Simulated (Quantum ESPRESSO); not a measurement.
# CaO (Lime): zone-centre phonons, part 3 of 4

Aim: the zone-centre modes of CaO (Lime).

Quantum ESPRESSO 7.5; DFT LDA, scalar-relativistic, plane waves, GBRV ultrasoft pseudopotentials.

So far. Step 6 (Zone-centre analysis): The rule moves no optical mode by more than 0.3 cm⁻¹. Step 7 (Modes along a direction of q (1 0 0)): The field moves one mode, from 292 to 570 cm⁻¹; the others stay.

**9. Linear response at Γ, volume × 0.94**

It starts from a fresh copy of the ground state of step 8.

ph.in

```
phonons
 &inputph
    prefix='x',
    outdir='./tmp',
    fildyn='s.dyn',
    tr2_ph=1.0d-18,
    epsil=.true.,
 /
0.000000000000 0.000000000000 0.000000000000
```

Run with:

```console
$ OMP_NUM_THREADS=1 mpirun -n 4 ph.x -nk 4 -in ph.in > ph.out
```

The program printed:

```text
[banners, grids, parts of the stress and lines that vanish by symmetry left out]
[banner, memory and clock lines left out]
Program PHONON v.7.5

     ./tmp/x.save/

     IMPORTANT: XC functional enforced from input :
     Exchange-correlation= PZ
                           (   1   1   0   0   0   0   0)
     Any further DFT definition will be discarded
     Please, verify this is what you really want

     G-vector sticks info

     Check: negative core charge=   -0.000002
     Reading collected, re-writing distributed wavefunctions in ./tmp/

     Number and degeneracy of irreps per q-point
       N         xq(1)         xq(2)         xq(3)   N irreps
       1   0.000000000   0.000000000   0.000000000       2
        3   3

     Calculation of q =    0.0000000   0.0000000   0.0000000

     phonons

     bravais-lattice index     =            2
     lattice parameter (alat)  =       8.7198  a.u.
     unit-cell volume          =     165.7518 (a.u.)^3
     number of atoms/cell      =            2
     number of atomic types    =            2
     kinetic-energy cut-off    =      55.0000  Ry
     charge density cut-off    =     440.0000  Ry
     convergence threshold     =      1.0E-18
     beta                      =       0.7000
     number of iterations used =            4
     Exchange-correlation= PZ
                           (   1   1   0   0   0   0   0)

     celldm(1)=    8.71979  celldm(2)=    0.00000  celldm(3)=    0.00000
     celldm(4)=    0.00000  celldm(5)=    0.00000  celldm(6)=    0.00000

     crystal axes: (cart. coord. in units of alat)
               a(1) = ( -0.5000  0.0000  0.5000 )
               a(2) = (  0.0000  0.5000  0.5000 )
               a(3) = ( -0.5000  0.5000  0.0000 )

     reciprocal axes: (cart. coord. in units 2 pi/alat)
               b(1) = ( -1.0000 -1.0000  1.0000 )
               b(2) = (  1.0000  1.0000  1.0000 )
               b(3) = ( -1.0000  1.0000 -1.0000 )

     Atoms inside the unit cell:

     Cartesian axes

     site n.  atom      mass           positions (alat units)
        1  Ca     40.0780   tau(    1) = (    0.00000    0.00000    0.00000  )
        2  O      15.9990   tau(    2) = (   -0.50000    0.50000    0.50000  )

     Computing dynamical matrix for
                    q = (   0.0000000   0.0000000   0.0000000 )

     49 Sym.Ops. (with q -> -q+G )

     G cutoff =  847.4324  (  25821 G-vectors)     FFT grid: ( 45, 45, 45)
     G cutoff =  423.7162  (   9185 G-vectors)  smooth grid: ( 30, 30, 30)
     number of k points=    29
                       cart. coord. in units 2pi/alat
        k(    1) = (   0.0000000   0.0000000   0.0000000), wk =   0.0039062
        k(    2) = (  -0.1250000   0.1250000  -0.1250000), wk =   0.0312500
        k(    3) = (  -0.2500000   0.2500000  -0.2500000), wk =   0.0312500
        [... further k-points left out ...]

     PseudoPot. # 1 for Ca read from file:
     ./pseudo/Ca.upf
     Pseudo is Ultrasoft + core correction, Zval = 10.0
     Using radial grid of  845 points,  6 beta functions with:
                l(1) =   0
                l(2) =   0
                l(3) =   1
                l(4) =   1
                l(5) =   2
                l(6) =   2
     Q(r) pseudized with  8 coefficients,  rinner =    1.500   1.500   1.500
                                                       1.500   1.500

     PseudoPot. # 2 for O  read from file:
     ./pseudo/O.upf
     Pseudo is Ultrasoft + core correction, Zval =  6.0
     Using radial grid of  737 points,  5 beta functions with:
                l(1) =   0
                l(2) =   0
                l(3) =   1
                l(4) =   1
                l(5) =   2
     Q(r) pseudized with  8 coefficients,  rinner =    0.900   0.900   0.900
                                                       0.900   0.900

     Mode symmetry, O_h (m-3m)  point group:

     Electric field:
     Dielectric constant
     Born effective charges as d Force / d E

     Atomic displacements:
     There are    2 irreducible representations

     Representation     1      3 modes -  To be done

     Representation     2      3 modes -  To be done

     Alpha used in Ewald sum =   2.8000

     Electric Fields Calculation

      iter #   1   av.it.:   5.5
      thresh= 1.000E-02 alpha_mix =  0.700 |ddv_scf|^2 =  1.215E-08

      iter #   2   av.it.:  11.0
      thresh= 1.102E-05 alpha_mix =  0.700 |ddv_scf|^2 =  9.159E-10

      iter #   3   av.it.:  10.7
      thresh= 3.026E-06 alpha_mix =  0.700 |ddv_scf|^2 =  2.922E-11

      iter #   4   av.it.:  10.6
      thresh= 5.405E-07 alpha_mix =  0.700 |ddv_scf|^2 =  7.082E-13

      iter #   5   av.it.:  10.5
      thresh= 8.415E-08 alpha_mix =  0.700 |ddv_scf|^2 =  1.067E-14

      iter #   6   av.it.:  10.4
      thresh= 1.033E-08 alpha_mix =  0.700 |ddv_scf|^2 =  4.456E-17

      iter #   7   av.it.:  10.4
      thresh= 6.676E-10 alpha_mix =  0.700 |ddv_scf|^2 =  1.713E-18

      iter #   8   av.it.:  10.6
      thresh= 1.309E-10 alpha_mix =  0.700 |ddv_scf|^2 =  1.316E-21

     End of electric fields calculation

          Dielectric constant in cartesian axis

          (       3.928037901       0.000000000       0.000000000 )
          (       0.000000000       3.928037901       0.000000000 )
          (       0.000000000      -0.000000000       3.928037901 )

          Effective charges (d Force / dE) in cartesian axis without acoustic sum rule applied (asr)

           atom    1  Ca    Mean Z*:        2.40526
      Ex  (        2.40526        0.00000        0.00000 )
      Ey  (        0.00000        2.40526       -0.00000 )
      Ez  (        0.00000       -0.00000        2.40526 )
           atom    2  O     Mean Z*:       -2.40406
      Ex  (       -2.40406        0.00000       -0.00000 )
      Ey  (       -0.00000       -2.40406        0.00000 )
      Ez  (       -0.00000        0.00000       -2.40406 )

          Effective charges Sum: Mean:        0.00120
              0.00120        0.00000        0.00000
              0.00000        0.00120        0.00000
             -0.00000        0.00000        0.00120

          Effective charges (d Force / dE) in cartesian axis with asr applied:
           atom    1  Ca    Mean Z*:        2.40466
      E*x (        2.40466        0.00000        0.00000 )
      E*y (        0.00000        2.40466       -0.00000 )
      E*z (        0.00000       -0.00000        2.40466 )
           atom    2  O     Mean Z*:       -2.40466
      E*x (       -2.40466       -0.00000       -0.00000 )
      E*y (       -0.00000       -2.40466        0.00000 )
      E*z (       -0.00000        0.00000       -2.40466 )

     Representation #   1 modes #   1   2   3

     Self-consistent Calculation

      iter #   1   av.it.:   5.9
      thresh= 1.000E-02 alpha_mix =  0.700 |ddv_scf|^2 =  5.629E-07

      iter #   2   av.it.:  10.7
      thresh= 7.503E-05 alpha_mix =  0.700 |ddv_scf|^2 =  8.995E-09

      iter #   3   av.it.:  11.1
      thresh= 9.484E-06 alpha_mix =  0.700 |ddv_scf|^2 =  2.857E-10

      iter #   4   av.it.:  11.0
      thresh= 1.690E-06 alpha_mix =  0.700 |ddv_scf|^2 =  8.291E-13

      iter #   5   av.it.:  11.2
      thresh= 9.106E-08 alpha_mix =  0.700 |ddv_scf|^2 =  2.500E-15

      iter #   6   av.it.:  10.8
      thresh= 5.000E-09 alpha_mix =  0.700 |ddv_scf|^2 =  5.916E-17

      iter #   7   av.it.:  11.2
      thresh= 7.691E-10 alpha_mix =  0.700 |ddv_scf|^2 =  1.864E-19

     End of self-consistent calculation

     Convergence has been achieved

     Representation #   2 modes #   4   5   6

     Self-consistent Calculation

      iter #   1   av.it.:   6.7
      thresh= 1.000E-02 alpha_mix =  0.700 |ddv_scf|^2 =  1.004E-06

      iter #   2   av.it.:  10.8
      thresh= 1.002E-04 alpha_mix =  0.700 |ddv_scf|^2 =  9.570E-08

      iter #   3   av.it.:  11.0
      thresh= 3.094E-05 alpha_mix =  0.700 |ddv_scf|^2 =  5.345E-10

      iter #   4   av.it.:  10.7
      thresh= 2.312E-06 alpha_mix =  0.700 |ddv_scf|^2 =  4.229E-13

      iter #   5   av.it.:  11.0
      thresh= 6.503E-08 alpha_mix =  0.700 |ddv_scf|^2 =  8.670E-15

      iter #   6   av.it.:  10.9
      thresh= 9.312E-09 alpha_mix =  0.700 |ddv_scf|^2 =  6.367E-17

      iter #   7   av.it.:  11.2
      thresh= 7.979E-10 alpha_mix =  0.700 |ddv_scf|^2 =  1.005E-18

      iter #   8   av.it.:  11.1
      thresh= 1.002E-10 alpha_mix =  0.700 |ddv_scf|^2 =  7.591E-21

     End of self-consistent calculation

     Convergence has been achieved

     Number of q in the star =    1
     List of q in the star:
          1   0.000000000   0.000000000   0.000000000

          Dielectric constant in cartesian axis

          (       3.928037901       0.000000000       0.000000000 )
          (       0.000000000       3.928037901       0.000000000 )
          (       0.000000000      -0.000000000       3.928037901 )

          Effective charges (d Force / dE) in cartesian axis without acoustic sum rule applied (asr)

           atom    1  Ca    Mean Z*:        2.40526
      Ex  (        2.40526        0.00000        0.00000 )
      Ey  (        0.00000        2.40526       -0.00000 )
      Ez  (        0.00000       -0.00000        2.40526 )
           atom    2  O     Mean Z*:       -2.40406
      Ex  (       -2.40406        0.00000       -0.00000 )
      Ey  (       -0.00000       -2.40406        0.00000 )
      Ez  (       -0.00000        0.00000       -2.40406 )

          Effective charges Sum: Mean:        0.00120
              0.00120        0.00000        0.00000
              0.00000        0.00120        0.00000
             -0.00000        0.00000        0.00120

          Effective charges (d Force / dE) in cartesian axis with asr applied:
           atom    1  Ca    Mean Z*:        2.40466
      E*x (        2.40466        0.00000        0.00000 )
      E*y (        0.00000        2.40466       -0.00000 )
      E*z (        0.00000       -0.00000        2.40466 )
           atom    2  O     Mean Z*:       -2.40466
      E*x (       -2.40466       -0.00000       -0.00000 )
      E*y (       -0.00000       -2.40466        0.00000 )
      E*z (       -0.00000        0.00000       -2.40466 )

     Diagonalizing the dynamical matrix

     q = (    0.000000000   0.000000000   0.000000000 )

 **************************************************************************
     freq (    1) =      -0.327030 [THz] =     -10.908536 [cm-1]
     freq (    2) =      -0.327030 [THz] =     -10.908536 [cm-1]
     freq (    3) =      -0.327030 [THz] =     -10.908536 [cm-1]
     freq (    4) =      10.099568 [THz] =     336.885336 [cm-1]
     freq (    5) =      10.099568 [THz] =     336.885336 [cm-1]
     freq (    6) =      10.099568 [THz] =     336.885336 [cm-1]
 **************************************************************************

     Mode symmetry, O_h (m-3m)  point group:

     freq (   1-   3) =        -10.9  [cm-1]   --> T_1u G_15  G_4- I
     freq (   4-   6) =        336.9  [cm-1]   --> T_1u G_15  G_4- I
```

The job ended after 41 s (4 MPI ranks of Arm Neoverse V2, shared host; 2.8 min of CPU time).

Numbers from this step:

| Property | Result |
| --- | --- |
| miss of the charge sum rule | 0.001200 e |
| largest acoustic frequency at the zone centre before the sum rule | -10.91 cm⁻¹ |
| highest optical zone-centre mode (no LO-TO term) | 336.9 cm⁻¹ |
| lowest optical zone-centre mode | 336.9 cm⁻¹ |
| mean high-frequency dielectric constant | 3.928 |
| largest Born charge in size (third of the trace) | 2.405 e |

Born charge (rows field, columns displacement), before the sum rule (e), principal values of the symmetric part by kind of site:

```csv
atom,atoms with these values,low,middle,high,mean
Ca1,1,2.41,2.41,2.41,2.41
O2,1,-2.40,-2.40,-2.40,-2.40
```

In full for Ca1:

```
2.41 0.00 0.00
0.00 2.41 0.00
0.00 0.00 2.41
```

High-frequency dielectric tensor:

```
3.93 0.00 0.00
0.00 3.93 0.00
0.00 0.00 3.93
```

The highest optical mode without the LO-TO term lies at 336.9 cm⁻¹.

**10. Ground state, volume × 0.97**

scf.in

```
 &control
    calculation='scf',
    prefix='x',
    outdir='./tmp',
    pseudo_dir='./pseudo',
    tprnfor=.true.,
    tstress=.true.,
 /
 &system
    ibrav=2,
    celldm(1)=8.81158452,
    nat=2,
    ntyp=2,
    ecutwfc=55.0,
    ecutrho=440.0,
    occupations='fixed',
    nbnd=10,
 /
 &electrons
    conv_thr=1.0d-12,
    mixing_beta=0.7,
    electron_maxstep=100,
 /
ATOMIC_SPECIES
 Ca     40.0780  Ca.upf
 O      15.9990  O.upf
ATOMIC_POSITIONS crystal
 Ca     0.000000000   0.000000000   0.000000000
 O      0.500000000   0.500000000   0.500000000
K_POINTS automatic
 8 8 8 0 0 0
```

Run with:

```console
$ OMP_NUM_THREADS=1 mpirun -n 4 pw.x -nk 4 -in scf.in > scf.out
```

The program printed:

```text
[banners, grids, parts of the stress and lines that vanish by symmetry left out]
[banner, memory and clock lines left out]
Program PWSCF v.7.5

[...]
kinetic-energy cutoff     =      55.0000  Ry
     charge density cutoff     =     440.0000  Ry
     scf convergence threshold =      1.0E-12
[...]
Exchange-correlation= SLA  PZ   NOGX NOGC
                           (   1   1   0   0   0   0   0)
[...]
48 Sym. Ops., with inversion, found
[...]
number of k points=    29
[...]
End of self-consistent calculation
[...]
highest occupied, lowest unoccupied level (ev):     8.4365   11.8649
!    total energy              =    -107.51231890 Ry
[...]
convergence has been achieved in  13 iterations
[...]
atom    1 type  1   force =     0.00000000    0.00000000    0.00000000
     atom    2 type  2   force =     0.00000000    0.00000000    0.00000000
     Total force =     0.000000     Total SCF correction =     0.000000
[...]
total   stress  (Ry/bohr**3)                   (kbar)     P=       40.93
[...]
XML data file, charge density, pseudopotentials, collected wavefunctions
```

Wall time 3.4 s (4 MPI ranks).

Numbers from this step:

```
volume per atom   : 12.67 Å³
pressure          : 4.093 GPa
gap on the k-mesh : 3.428 eV
```

**11. Zone-centre response, volume × 0.97**

It starts from a fresh copy of the ground state of step 10.

ph.in is that of step 9.

Run with:

```console
$ OMP_NUM_THREADS=1 mpirun -n 4 ph.x -nk 4 -in ph.in > ph.out
```

The program printed:

```text
[banners, grids, parts of the stress and lines that vanish by symmetry left out]
[banner, memory and clock lines left out]
Program PHONON v.7.5

[...]
Exchange-correlation= PZ
                           (   1   1   0   0   0   0   0)
[...]
kinetic-energy cut-off    =      55.0000  Ry
     charge density cut-off    =     440.0000  Ry
     convergence threshold     =      1.0E-18
[...]
Exchange-correlation= PZ
                           (   1   1   0   0   0   0   0)
[...]
q = (   0.0000000   0.0000000   0.0000000 )
     49 Sym.Ops. (with q -> -q+G )
     G cutoff =  865.3683  (  26565 G-vectors)     FFT grid: ( 45, 45, 45)
     G cutoff =  432.6841  (   9409 G-vectors)  smooth grid: ( 30, 30, 30)
     number of k points=    29
[...]
Mode symmetry, O_h (m-3m)  point group:
[...]
Dielectric constant
[...]
End of electric fields calculation
          Dielectric constant in cartesian axis
[...]
Ey  (        0.00000        2.38938       -0.00000 )
      Ez  (        0.00000       -0.00000        2.38938 )
           atom    2  O     Mean Z*:       -2.38814
      Ex  (       -2.38814        0.00000       -0.00000 )
      Ey  (        0.00000       -2.38814        0.00000 )
      Ez  (       -0.00000        0.00000       -2.38814 )
          Effective charges Sum: Mean:        0.00125
[...]
Effective charges (d Force / dE) in cartesian axis with asr applied:
           atom    1  Ca    Mean Z*:        2.38876
[...]
atom    2  O     Mean Z*:       -2.38876
[...]
q = (    0.000000000   0.000000000   0.000000000 )
[...]
freq (    1) =      -0.350105 [THz] =     -11.678250 [cm-1]
     freq (    2) =      -0.350105 [THz] =     -11.678250 [cm-1]
     freq (    3) =      -0.350105 [THz] =     -11.678250 [cm-1]
     freq (    4) =       9.407128 [THz] =     313.788016 [cm-1]
     freq (    5) =       9.407128 [THz] =     313.788016 [cm-1]
     freq (    6) =       9.407128 [THz] =     313.788016 [cm-1]
[...]
Mode symmetry, O_h (m-3m)  point group:
     freq (   1-   3) =        -11.7  [cm-1]   --> T_1u G_15  G_4- I
     freq (   4-   6) =        313.8  [cm-1]   --> T_1u G_15  G_4- I
```

Elapsed: 41 s, on 4 MPI ranks.

Read from the output:

```
miss of the charge sum rule                                       : 0.001240 e
largest acoustic frequency at the zone centre before the sum rule : -11.68 cm⁻¹
highest optical zone-centre mode (no LO-TO term)                  : 313.8 cm⁻¹
lowest optical zone-centre mode                                   : 313.8 cm⁻¹
mean high-frequency dielectric constant                           : 3.900
largest Born charge in size (third of the trace)                  : 2.389 e
```

Born charge (rows field, columns displacement), before the sum rule (e), principal values of the symmetric part by kind of site:

| atom | atoms with these values | low | middle | high | mean |
| --- | --- | --- | --- | --- | --- |
| Ca1 | 1 | 2.39 | 2.39 | 2.39 | 2.39 |
| O2 | 1 | -2.39 | -2.39 | -2.39 | -2.39 |

In full for Ca1:

```
2.39 0.00 0.00
0.00 2.39 0.00
0.00 0.00 2.39
```

The highest optical mode without the LO-TO term lies at 313.8 cm⁻¹, -23.1 from the run before.

**12. Self-consistent run for the response, volume × 1.03**

scf.in: that of step 10 with these lines changed.

```diff
@@ -10,3 +10,3 @@
     ibrav=2,
-    celldm(1)=8.81158452,
+    celldm(1)=8.9896443,
     nat=2,
```

Run with:

```console
$ OMP_NUM_THREADS=1 mpirun -n 4 pw.x -nk 4 -in scf.in > scf.out
```

The program printed:

```text
[banners, grids, parts of the stress and lines that vanish by symmetry left out]
[banner, memory and clock lines left out]
Program PWSCF v.7.5

[...]
kinetic-energy cutoff     =      55.0000  Ry
     charge density cutoff     =     440.0000  Ry
     scf convergence threshold =      1.0E-12
[...]
Exchange-correlation= SLA  PZ   NOGX NOGC
                           (   1   1   0   0   0   0   0)
[...]
48 Sym. Ops., with inversion, found
[...]
number of k points=    29
[...]
End of self-consistent calculation
[...]
highest occupied, lowest unoccupied level (ev):     7.7212   11.1942
!    total energy              =    -107.51243558 Ry
[...]
convergence has been achieved in  14 iterations
[...]
atom    1 type  1   force =     0.00000000    0.00000000    0.00000000
     atom    2 type  2   force =     0.00000000    0.00000000    0.00000000
     Total force =     0.000000     Total SCF correction =     0.000000
[...]
total   stress  (Ry/bohr**3)                   (kbar)     P=      -36.76
[...]
XML data file, charge density, pseudopotentials, collected wavefunctions
```

The job ended after 3.7 s (4 MPI ranks).

Read from the output:

- volume per atom: 13.46 Å³
- pressure: -3.676 GPa
- gap on the k-mesh: 3.473 eV

(Part 3 of 4 ends here.)

[Host names and launcher messages were left out of these logs when they were recorded.]

[Logs are printed without paths, hosts, clocks, repeated set-up lines and the standing remarks that a program may print on its own settings, such as how far it seeks lower states.]

[Hosts, paths, dates, database ids (printed as entryN), source tags and the programs' standing remarks are cut or masked in the printed files.]
